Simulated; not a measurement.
Ga2SbP as one 8-atom ordering (Pmn2_1) on the wurtzite lattice was put through the program (plane waves). Cell and atoms come from a relaxation with r2SCAN.

Structure:
```
CELL_PARAMETERS angstrom
4.08102 0.00000 0.00000
0.00000 7.08594 0.00000
0.00000 0.00000 6.70153
ATOMIC_POSITIONS crystal
P 0.00000 0.92949 0.99422
Sb 0.50000 0.41200 0.00563
P 0.50000 0.07051 0.49422
Sb 0.00000 0.58800 0.50563
Ga 0.00000 0.93322 0.35577
Ga 0.50000 0.38921 0.39438
Ga 0.50000 0.06678 0.85577
Ga 0.00000 0.61079 0.89438
```

Output, abridged:
```
scf.n_extra_bands = 6 over 46 filled bands (N_el = 92.0): the run solves 52 bands
Pseudopotential: P, paw, valence charge 5, recommended cutoff 420 eV
Pseudopotential: Sb, paw, valence charge 15, recommended cutoff 420 eV
Pseudopotential: Ga, paw, valence charge 13, recommended cutoff 420 eV
Crystal: 8 atoms, lattice volume = 193.794 Å³
Basis set: ecut = 420 eV, 3817 PW (Γ)
Symmetry: 4 space group operations
Space group: Pmn21 (ITA 31)
k-points: 36 of 96 (time reversal used)
preconditioner: auto → Kerker (q_TF=auto, 2.410 Å⁻¹)  [metal: Δε(μ)=0.015 eV  σ=0.020 eV  ℏωp=22.6 eV]
SCF converged after 9 iterations
Free energy (F): -29614.142839 eV
Internal energy: -29614.142136 eV  (E = F + TS)
E sigma→0 (E₀):  -29614.142488 eV
Entropy (-TS):   -0.000702 eV (-0.088 meV/atom)
Fermi energy:    8.128957 eV
--- Per-component energies (eV) ---
  E_band       = -626.577056
  E_kinetic    = 1017.888253
  E_local      = -12374.344438
  E_nonlocal   = 2492.329118
  E_hartree    = 5718.104336
  E_xc         = -675.694155
  E_vxc        = -545.405519
  E_paw        = -18247.108463
  E_vpaw       = -2653.254344
  E_ewald      = -7545.316317
  E_smearing   = -0.000702
--- Forces (eV/Å), atoms counted from 1 ---
  atom   1  P       0.00000      0.06097    -0.00691
  atom   2  Sb      0.00000    -0.05671    -0.00633
  atom   3  P       0.00000    -0.06097    -0.00691
  atom   4  Sb      0.00000      0.05671    -0.00633
  atom   5  Ga      0.00000      0.05373    -0.01175
  atom   6  Ga      0.00000    -0.07720      0.02499
  atom   7  Ga      0.00000    -0.05373    -0.01175
  atom   8  Ga      0.00000      0.07720      0.02499
--- Stress (GPa, compression-positive) ---
        2.151726       0.000000       0.000000
        0.000000       2.283674       0.000000
        0.000000       0.000000       2.006048
  P = ⅓ Tr σ = 2.1471 GPa (21.471 kbar)
--- Band table (eV; the first three rows and the last of 36) ---
  k-point 0: bands = […, 6.0073, 6.3248, 6.6647, 7.3794, 7.4497, 8.1210, 8.1506, 8.1637, 8.8608, 10.0788, …]
  k-point 1: bands = […, 5.7524, 6.0147, 6.5236, 6.8261, 7.2529, 7.8489, 8.2818, 8.7988, 9.0024, 9.5121, …]
  k-point 2: bands = […, 5.5630, 5.5630, 6.8703, 6.8703, 7.2718, 7.2718, 8.4967, 8.4967, 9.2333, 9.2333, …]
  k-point 35: bands = […, 5.1617, 5.1617, 5.8757, 5.8757, 6.0136, 6.0136, 8.6391, 8.6391, 8.8687, 8.8687, …]
```

Q: Reconstruct the input, leaving the band path aside.

A:
```yaml
crystal:
  # lattice and atoms as above
kpoints:
  mp_grid: { grid: [6, 4, 4] }
hamiltonian:
  xc: pbe
scf:
  occupations: { method: fermi_dirac, width: 0.02 }
  n_extra_bands: 6
output:
  forces: true
  stress: true
  eigenvalues: true
```
There is no exchange loop, so no exact exchange. The compression on the r2SCAN cell fits PBE, which tends to larger cells. A single point prints forces and stress when the output block asks for them. The lines shown narrow the functional down without fixing it; this is the one that was run. Keys that only write grids to files are left aside. Keys that aren't typed take their defaults; thresholds and the kind of smearing can't be read off these lines.

PBE gives no gap: the lowest nominally empty band dips 0.01 eV below the top of the last filled one (its bottom at Γ–Z (0.20 of the way from Γ), the top at Y–Γ (0.90 of the way from Y)), so the cell is a metal or semimetal at this level.

Command: `dft run input.yaml --threads 4 --pin off --max-ram 6451MiB --backend cpu --events-out ev --progress --plain --runs-dir out`. It took 35 s on 4 threads of Arm Neoverse V2, on a shared host, load about 0.8 per core; peak host memory 1.1 GiB.

These are computed values for a spin-unpolarised cell that may be hypothetical; none is a measurement.

Spin-orbit coupling is left out, which matters wherever the heavy atoms make up the band edges.
